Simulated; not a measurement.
All numbers below come from DFT PBE, scalar-relativistic, plane waves, PAW. All cells share a 420 eV cutoff and Γ-centred k meshes spaced at most about 0.3 Å⁻¹ (2π included). No spin polarisation.

Each guess is relaxed in cell and atoms at zero pressure, on a coarse mesh first where it starts far from rest and then on a converged one. The steps can't lower the symmetry of the start, but it can rise. Energies are static (0 K, no zero-point motion).

This guess for CaO isn't its lowest structure:

```yaml
crystal:
  lattice:
    - [-3.95422, 3.95422, 2.31705]
    - [3.95422, -3.95422, 2.31705]
    - [3.95422, 3.95422, -2.31705]
  atoms:
    - { symbol: Ca, position: [0.85352, 0.35352, 0.20704] }
    - { symbol: Ca, position: [0.14648, 0.64648, 0.79296] }
    - { symbol: Ca, position: [0.35352, 0.14648, 0.50000] }
    - { symbol: Ca, position: [0.64648, 0.85352, 0.50000] }
    - { symbol: O, position: [0.85352, 0.64648, 0.50000] }
    - { symbol: O, position: [0.14648, 0.35352, 0.50000] }
    - { symbol: O, position: [0.35352, 0.85352, 0.20704] }
    - { symbol: O, position: [0.64648, 0.14648, 0.79296] }
```

**Question.** Where does the relaxation end?

**Answer.** I4/mcm at 18.1 Å³/atom → I4/mcm at 18.8 Å³/atom. Conventional cell: a = 7.938 Å, c = 4.771 Å. Ca has 5 O at 2.31–2.39 Å; O has 5 Ca at 2.31–2.39 Å.

```cif
data_structure
_symmetry_space_group_name_H-M 'P 1'
_symmetry_Int_Tables_number 1
_cell_length_a 6.0991
_cell_length_b 6.0991
_cell_length_c 6.0991
_cell_angle_alpha 98.799
_cell_angle_beta 98.799
_cell_angle_gamma 133.954
_cell_volume 150.32
loop_
_atom_site_label
_atom_site_type_symbol
_atom_site_fract_x
_atom_site_fract_y
_atom_site_fract_z
_atom_site_occupancy
Ca1 Ca 0.35227 0.85227 0.20454 1
Ca2 Ca 0.64773 0.14773 0.79546 1
Ca3 Ca 0.85227 0.64773 0.50000 1
Ca4 Ca 0.14773 0.35227 0.50000 1
O1 O 0.35338 0.14662 0.50000 1
O2 O 0.64662 0.85338 0.50000 1
O3 O 0.85338 0.35338 0.20675 1
O4 O 0.14662 0.64662 0.79325 1
```

**Question.** Compare it with the lowest CaO structure at this level.

**Answer.** It lies 120 meV/atom above the lowest of the 13 forms computed, a structure that the Crystallography Open Database (COD) lists, of the rock salt type. Space group Fm-3m (No. 225), cubic, a = 4.831 Å. Around Ca lie 6 O at 2.42 Å; around O lie 6 Ca at 2.42 Å. That form has 14.1 Å³/atom and a gap of 3.66 eV on its mesh; the guess's end has 2.37 eV. Counting O atoms around Ca (those within 1.25 times the shortest such distance or 1.15 times the sum of covalent radii), the guess's end has Ca 5 and the lowest form has Ca 6. Shaken at random and relaxed again, the guess's end came back.

Kohn–Sham gaps at this level usually fall short of measured ones. Some types were kept out of the candidates beforehand, so the set may lack a known form.
